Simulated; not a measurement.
# Structure search for Al₃BP₂

Method: DFT PBE, scalar-relativistic, plane waves, PAW. All cells share a 420 eV cutoff and Γ-centred k meshes spaced at most about 0.3 Å⁻¹ (about 0.25 or finer for metals, 2π included). No spin polarisation.

The zero of energy is the elements' standard structures at the same level; no fitted shifts are applied. The references include black phosphorus.

These are static total energies at zero pressure. Larger cells and other orderings weren't all tried, so the list isn't exhaustive. No dispersion correction is applied, so the spacing and binding between layers, chains or molecules are poorly described (P6/mmm at 47.3 Å³/atom), and this can change margins and order among such cells. Kohn–Sham gaps at this level usually fall short of measured ones. The reference form of P is held partly by dispersion forces, which this level lacks.

Invented guesses were relaxed alike, and ends that match in structure were merged. ΔE counts from the first row. Coordination counts B or P atoms around Al (for each partner element, those within 1.25 times its shortest distance or 1.15 times the sum of covalent radii, where it is the nearest in units of that sum or under 1.3; a plus sign parts groups by distance over the sum of covalent radii; the shortest distance is added where it exceeds 1.18 times the sum of covalent radii; a slash parts the counts of unlike sites). The ends were matched against large subsets of the Crystallography Open Database and the Materials Project, so a missing match doesn't prove that a structure is unreported.

| # | reached from | type and space group | atoms | Å³/atom | coordination | ΔE (meV/atom) | gap on mesh (eV) | in databases |
| --- | --- | --- | --- | --- | --- | --- | --- | --- |
| 1 | a relaxed cell, shaken at random and relaxed again | P1 (No. 1) | 12 | 16.9 | Al 3/4 | 0 | 0.09 | no match |
| 2 | a relaxed cell, shaken at random and relaxed again | Cc (No. 9) | 12 | 18.7 | Al 2+1/4+1/5 | 232 | 0.25 | no match |
| 3 | Eu2Al3Ag type (R-3m) | R-3m (No. 166) | 6 | 15.3 | Al 4 | 285 | 0.00 | no match |
| 4 | EuB2Rh3 type (P6/mmm) | P6/mmm (No. 191) | 6 | 18.3 | Al 4 | 855 | 0.00 | no match |
| 5 | random cell | P4/mmm (No. 123) | 6 | 27.2 | Al 4/4 from 3.4 Å | 1136 | 0.00 | no match |
| 6 | random cell | P-6m2 (No. 187) | 6 | 24.2 | Al 2/6 | 1240 | 0.00 | no match |
| 7 | random cell | P6/mmm (No. 191) | 6 | 47.3 | Al 2 | 1740 | 0.00 | no match |

The lowest: Space group P1 (No. 1), triclinic, a = 3.903 Å, b = 6.728 Å, c = 7.861 Å, α = 95.1°, β = 97.8°, γ = 93.9°. Al on its first site is surrounded by 2 B at 2.20–2.21 Å and 2 P at 2.40–2.51 Å; around Al on its second site lie 2 B at 2.18 Å, 1 P at 2.45 Å and 1 P at 2.71 Å; around Al on its third site lie 1 B at 2.13 Å and 3 P at 2.41–2.50 Å; B on its first site is surrounded by 5 Al at 2.11–2.21 Å; around P on its first site lie 1 P at 2.19 Å, 3 Al at 2.43–2.52 Å and 1 Al at 2.71 Å; 7 more sites not described. Its energy over the elements is −0.128 eV/atom. Whether it is stable depends on the other phases of the system, which aren't compared here. An observed structure of this formula, if there is one, may be missing.

```
Al B P
1.0
     3.90273    0.00000    0.00000
    -0.46267    6.71245    0.00000
    -1.06584   -0.76936    7.75016
Al B P
6 2 4
Direct
  0.99170 0.36000 0.20790
  0.00439 0.63846 0.72847
  0.44786 0.81294 0.32589
  0.42721 0.18815 0.78903
  0.54601 0.61506 0.00060
  0.51595 0.38257 0.48347
  0.52156 0.50907 0.24784
  0.48867 0.49467 0.73608
  0.07017 0.84034 0.04610
  0.17487 0.91922 0.57200
  0.84659 0.10851 0.40991
  0.96502 0.13102 0.95271
```

The second: Space group Cc (No. 9), monoclinic, a = 9.385 Å, b = 3.774 Å, c = 12.868 Å, β = 100.9°. Around Al on its first site lie 2 B at 2.08 Å and 1 P at 2.66 Å; Al on its second site has 1 B at 2.06 Å, 3 P at 2.43–2.53 Å and 1 P at 2.98 Å; B is surrounded by 4 Al at 2.06–2.08 Å; P on its first site has 1 P at 2.24 Å, 3 Al at 2.40–2.48 Å and 1 P at 2.91 Å; 2 more sites not described. Counting B or P atoms around Al, the first has Al 3/4 and the second has Al 2+1/4+1/5. The first and the second both hold P–P pairs. Shaken at random and relaxed again, row 3 falls into row 1, 285 meV/atom lower, so it is a saddle point or a shallow minimum. Shaken at random and relaxed again, row 6 falls into row 2, 1.01 eV/atom lower, so it is a saddle point or a shallow minimum. Cells without such a test can be saddle points.

```yaml
crystal:
  lattice:
    - [4.69275, -1.88695, 0.00000]
    - [4.69275, 1.88695, 0.00000]
    - [-2.42646, 0.00000, 12.63698]
  atoms:
    - { symbol: Al, position: [0.58354, 0.72579, 0.68252] }
    - { symbol: Al, position: [0.72579, 0.58354, 0.18252] }
    - { symbol: Al, position: [0.95201, 0.16095, 0.86676] }
    - { symbol: Al, position: [0.16095, 0.95201, 0.36676] }
    - { symbol: Al, position: [0.07670, 0.81305, 0.06171] }
    - { symbol: Al, position: [0.81305, 0.07670, 0.56171] }
    - { symbol: B, position: [0.00481, 0.14687, 0.71056] }
    - { symbol: B, position: [0.14687, 0.00481, 0.21056] }
    - { symbol: P, position: [0.50214, 0.21371, 0.94717] }
    - { symbol: P, position: [0.74676, 0.57151, 0.48195] }
    - { symbol: P, position: [0.21371, 0.50214, 0.44717] }
    - { symbol: P, position: [0.57151, 0.74676, 0.98195] }
```

Some types were kept out of the candidates beforehand, so the set may lack a known form.
